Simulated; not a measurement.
Runs of the program on TiTe. The structure is cubic, space group F-43m (No. 216). Conventional cell: a = 6.621 Å, b = 6.621 Å, c = 6.621 Å, α = 90.00°, β = 90.00°, γ = 90.00°. Ti (site symmetry -43m) has 4 Te at 2.87 Å as nearest neighbours. Around Te (site symmetry -43m) lie 4 Ti at 2.87 Å. The cell comes from a database or a generator and needn't be the stable form of this composition.

```tsv
task	level	spin	U	cell	k mesh	cutoff (eV)	smearing	hubbard projectors	double counting	gap on the mesh (eV)	pressure (GPa)	moment (μB)	relaxed volume (Å³/atom)
projected density of states	r2SCAN	off	-	as given	7 × 7 × 7	500	fermi-dirac 0.05 eV	-	-	none	-7.1	-	-
single point	PBE+U	collinear, random start	Ti d U = 6 eV	as given	5 × 5 × 5	420	gaussian 0.05 eV	ortho-atomic (the default)	fll (the default)	2.69	3.2	2.00	-
relaxation of cell and atoms	r2SCAN+D3(BJ)+ATM	off	-	relaxed	7 × 7 × 7	500	fermi-dirac 0.05 eV	-	-	none	0.0	-	29.75
projected density of states	r2SCAN+U	off	Ti d U = 2 eV	as given	7 × 7 × 7	500	fermi-dirac 0.05 eV	ortho-atomic (the default)	fll (the default)	none	(b)	-	-
relaxation of cell and atoms	r2SCAN+D3(BJ)	off	-	relaxed	7 × 7 × 7	500	fermi-dirac 0.05 eV	-	-	none	0.0	-	29.65
projected density of states	r2SCAN+U	off	Ti d U = 3 eV	as given	7 × 7 × 7	500	fermi-dirac 0.05 eV	ortho-atomic (the default)	fll (the default)	none	-5.2	-	-
projected density of states	r2SCAN+U	off	Ti d U = 5 eV	as given	7 × 7 × 7	500	fermi-dirac 0.05 eV	ortho-atomic (the default)	fll (the default)	none	(c)	-	-
projected density of states	r2SCAN+U	off	Ti d U = 4 eV	as given	7 × 7 × 7	500	fermi-dirac 0.05 eV	ortho-atomic (the default)	fll (the default)	none	-4.7	-	-
relaxation of cell and atoms	r2SCAN+D4	off	-	relaxed	7 × 7 × 7	500	fermi-dirac 0.05 eV	-	-	none	0.0	-	29.83
relaxation of cell and atoms	r2SCAN+rVV10	off	-	relaxed	7 × 7 × 7	500	fermi-dirac 0.05 eV	-	-	none	0.0	-	29.80
single point	PBE	off	-	as given	7 × 7 × 7	420	fermi-dirac 0.05 eV	-	-	none	-6.2	-	-
single point	LDA+U	collinear, ferromagnetic start	Ti d U = 7 eV	as given	5 × 5 × 5	420	gaussian 0.05 eV	ortho-atomic (the default)	fll (the default)	(a)	0.8	2.00	-
```

Alike in all rows: potentials or basis built-in PAW.

Q: Estimate the missing entries.

A: (a) 2.47; (b) -5.8; (c) -4.3.

Caveats: the PAW data sets come from PBE, with cores solved anew for the run's functional, which leaves a small shift of forces and pressure (some runs); the U is typed as a test and isn't derived for this compound (some runs); the density of states is complete only up to the lowest level of the last band computed (some runs); the volume moved by over 15 % (some runs); the plane-wave basis is chosen anew once the cell has moved, so the energies of steps on either side of that aren't comparable (some runs); pairwise dispersion overbinds metals, which lowers pressure and volume (some runs); U without spin polarisation on a metal has little footing (some runs).

A k mesh can miss the band edges, and the runs leave out spin-orbit coupling on Te.

A gap of «none» marks a metal or a gap under the smearing width.

Not every run made on this cell is shown here.

Time and hardware: 12 timed runs behind this (inputs of 2 atoms) took 2.4 to 36 s of wall time each (median 14 s), on 1 to 2 threads of various Arm Neoverse and Intel Xeon processors. Of these: PBE single point, 2.4 s on one thread; PBE+U single point, 10 s on 2 threads; LDA+U single point, 10 s on 2 threads; r2SCAN+D3(BJ) cell relaxation, 22 s on 2 threads; r2SCAN+D4 cell relaxation, 23 s on 2 threads. Launch command of the longest: `dft run input.yaml --threads 2 --pin off --max-ram 5632MiB --backend cpu --events-out ev --progress --plain --runs-dir out`. Each time covers all that its run computed. The hosts were shared with other jobs. The program was a development build.
